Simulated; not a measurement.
# 5 guesses for Be2CdSe3 and where they end

Level of theory: DFT PBE, scalar-relativistic, plane waves, PAW. All cells share a 420 eV cutoff and Γ-centred k meshes spaced about 0.3 Å⁻¹ or finer (0.25 for metals, 2π included). No spin polarisation in the final relaxations.

Each guess was relaxed in cell and atoms at zero pressure, within the symmetry of its start. All energies are static (0 K, no zero-point motion). Coordination counts Se atoms around Be and Cd (those within 1.25 times the shortest such distance or 1.15 times the sum of covalent radii, 1.27 where that leaves under three).

| guess | made from | start group | V start (Å³/atom) | end group | V end (Å³/atom) | coordination at the end | gap on mesh (eV) | E over the lowest end (meV/atom) |
| --- | --- | --- | --- | --- | --- | --- | --- | --- |
| 1 | a cell proposed by chemical analogy | Imm2 | 19.6 | Imm2 | 20.7 | Be 4, Cd 4 | 2.00 | 16 |
| 2 | a cell proposed by chemical analogy | P3m1 | 19.6 | P3m1 | 21.1 | Be 4, Cd 4 | 1.44 | 86 |
| 3 | a cell proposed by chemical analogy | P6_3mc | 19.6 | P6_3mc | 21.0 | Be 4, Cd 4 | 1.40 | 90 |
| 4 | a cell proposed by chemical analogy | Cmc2_1 | 19.6 | Cmc2_1 | 20.7 | Be 4, Cd 4 | 2.35 | 0 |
| 5 | a cell proposed by chemical analogy | I-4m2 | 19.6 | ? | ? | ? | ? | ? |

Guess 5 as it starts:

```cif
data_structure
_symmetry_space_group_name_H-M 'I-4m2'
_symmetry_Int_Tables_number 119
_cell_length_a 3.8100
_cell_length_b 3.8100
_cell_length_c 16.1700
_cell_angle_alpha 90.000
_cell_angle_beta 90.000
_cell_angle_gamma 90.000
_cell_volume 234.73
loop_
_atom_site_label
_atom_site_type_symbol
_atom_site_symmetry_multiplicity
_atom_site_Wyckoff_symbol
_atom_site_fract_x
_atom_site_fract_y
_atom_site_fract_z
_atom_site_occupancy
Be1 Be 4 e 0.00000 0.00000 0.33330 1
Cd1 Cd 2 a 0.00000 0.00000 0.00000 1
Se1 Se 2 d 0.50000 0.00000 0.25000 1
Se2 Se 4 f 0.00000 0.50000 0.08330 1
```

**Question.** Fill in the missing row: what does this guess relax into, and where does it rank?

**Answer.** It ends in Be and Cd ordered on zinc blende sites, space group I-4m2 (No. 119), with a = 3.831 Å, c = 17.110 Å, 20.9 Å³/atom and a gap of 1.89 eV; its coordination is Be 4, Cd 4. It lies 40 meV/atom over the lowest end, above guess 1 and below guess 2. Counting Se atoms around Be and Cd, this end and the lowest (guess 4) both have Be 4, Cd 4.

```yaml
crystal:
  lattice:
    - [-1.91555, 1.91555, 8.55500]
    - [1.91555, -1.91555, 8.55500]
    - [1.91555, 1.91555, -8.55500]
  atoms:
    - { symbol: Be, position: [0.32333, 0.32333, 0.00000] }
    - { symbol: Be, position: [0.67667, 0.67667, 0.00000] }
    - { symbol: Cd, position: [0.00000, 0.00000, 0.00000] }
    - { symbol: Se, position: [0.25000, 0.75000, 0.50000] }
    - { symbol: Se, position: [0.60576, 0.10576, 0.50000] }
    - { symbol: Se, position: [0.89424, 0.39424, 0.50000] }
```

The zero of energy is the elements' standard structures at the same level; no fitted shifts are applied.

**Question.** Is the lowest end bound against the elements?

**Answer.** Yes: its formation energy is −0.713 eV/atom. Whether it is stable depends on the other phases of the system, which aren't compared here.

Kohn–Sham gaps at this level usually fall short of measured ones. The reference form of Se is held partly by dispersion forces, which this level lacks. With atoms moved at random, Cmc2_1 and I-4m2 came back. Without a clear test, and held by symmetry: Imm2, P3m1 and P6_3mc. A lower structure may well exist outside this small set. Some structure types and database cells were kept out of the candidates from the start, so a known form may be missing.

Cost: 10 of the runs behind this (PBE cell relaxation; inputs of 6 to 12 atoms) took 26 s to 8.3 min of wall time each (median 2.3 min), on one thread of Arm Neoverse V1. Launch command: `dft run input.yaml --threads 1 --pin off --max-ram 2560MiB --backend cpu --events-out ev --progress --plain --runs-dir out`. The hosts were shared with other jobs. The program was a development build.
